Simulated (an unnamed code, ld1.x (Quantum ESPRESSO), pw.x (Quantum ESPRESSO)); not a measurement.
## nitrogen (N): does the PAW potential hold in the solid?

```json
{
  "Element": "N (Z = 7)",
  "Generator": "ld1.x (Quantum ESPRESSO) 7.5",
  "Type": "PAW",
  "Functional": "PBE",
  "Relativity": "scalar-relativistic",
  "Frozen core": "[He]",
  "Valence charge": "5",
  "Reference configuration": "2s2 2p2.75 (charge +0.25)",
  "Partial waves": "2s (bound): rcut 0.85, rcutus 1.20 bohr; 2s channel at -0.55 Ry: rcut 0.85, rcutus 1.20 bohr; 2p (bound): rcut 1.15, rcutus 1.40 bohr; 2p channel at -0.4 Ry: rcut 1.15, rcutus 1.40 bohr",
  "Local potential": "all-electron potential smoothed inside 0.90 bohr (lloc = -1)",
  "Core correction": "Bessel-smoothed model core inside 0.85 bohr",
  "Augmentation charge": "PSQ, inside the norm-conserving radii"
}
```

Atomic tests: cutoffs needed: 35 Ry and 45 Ry (the cutoffs (Ry, on a coarse ladder) from which the occupation-weighted sum of valence levels, in a spherical-Bessel basis at the reference potential, stays within 10 and 1 mRy of its value at 400 Ry); ghost test: no extra level below or beside the all-electron valence levels (s, p, d, f tested) (spherical-Bessel basis up to 400 Ry, 20 bohr box); configuration tests: test run stopped at test 2 of 7 (negative rho).

Crystal test: fcc N in pw.x 7.5, no spin, 18³ k-points, Fermi–Dirac smearing 0.01 Ry, cutoffs 55/440 Ry. The lattice is a test structure that the element need not adopt, and mesh and smearing are coarse. Spin polarisation is left out.

pw.x input:

```
&control
  calculation='scf', prefix='x', pseudo_dir='./', outdir='./tmp', tstress=.true., disk_io='none'
/
&system
  ibrav=0, nat=1, ntyp=1, ecutwfc=55, ecutrho=440, nbnd=9,
  occupations='smearing', smearing='fd', degauss=0.01
/
&electrons
  conv_thr=1e-09, mixing_beta=0.4, electron_maxstep=70
/
ATOMIC_SPECIES
N 1.0 N.UPF
CELL_PARAMETERS angstrom
  0.00000000 1.56062762 1.56062762
  1.56062762 0.00000000 1.56062762
  1.56062762 1.56062762 0.00000000
ATOMIC_POSITIONS crystal
N 0.0000 0.0000 0.0000
K_POINTS automatic
18 18 18 0 0 0
```

```bash
pw.x < N.scf.in > N.scf.out
```

Problem. How does the run end?

Solution. Failed: no self-consistency to 1e-9 Ry within 70 iterations. Atomic configuration tests: test run stopped at test 2 of 7 (negative rho). The log shows:

```
     iteration #  1     ecut=    55.00 Ry     beta= 0.40
     total energy              =     -27.88813224 Ry
     estimated scf accuracy    <       0.01220239 Ry
     iteration #  2     ecut=    55.00 Ry     beta= 0.40
     total energy              =     -27.88851421 Ry
     estimated scf accuracy    <       0.00211132 Ry
     iteration #  3     ecut=    55.00 Ry     beta= 0.40
     total energy              =     -27.88985333 Ry
     estimated scf accuracy    <       0.00759662 Ry
     iteration #  4     ecut=    55.00 Ry     beta= 0.40
     total energy              =     -27.89115673 Ry
     estimated scf accuracy    <       0.01498310 Ry
     [... 62 iterations left out ...]
     iteration # 67     ecut=    55.00 Ry     beta= 0.40
     c_bands:  1 eigenvalues not converged
     c_bands:  1 eigenvalues not converged
     c_bands:  2 eigenvalues not converged
     c_bands:  2 eigenvalues not converged
     [... 17 repeated lines left out ...]
     negative rho (up, down):  7.857E-01 0.000E+00
     total energy              =     -28.39290378 Ry
     estimated scf accuracy    <       0.12364814 Ry
     iteration # 68     ecut=    55.00 Ry     beta= 0.40
     [... 4 repeated lines left out ...]
     negative rho (up, down):  1.612E-01 0.000E+00
     total energy              =     -28.25207611 Ry
     estimated scf accuracy    <       0.28332491 Ry
     iteration # 69     ecut=    55.00 Ry     beta= 0.40
     [... 2 repeated lines left out ...]
     negative rho (up, down):  3.938E-02 0.000E+00
     total energy              =     -28.02747492 Ry
     estimated scf accuracy    <       0.25146469 Ry
     iteration # 70     ecut=    55.00 Ry     beta= 0.40
     negative rho (up, down):  6.152E-04 0.000E+00
     total energy              =     -27.95962719 Ry
     estimated scf accuracy    <       0.70044926 Ry
     convergence NOT achieved after  70 iterations: stopping
     Message from routine punch:
     Nothing written, as per user request (disk_io='none')
```
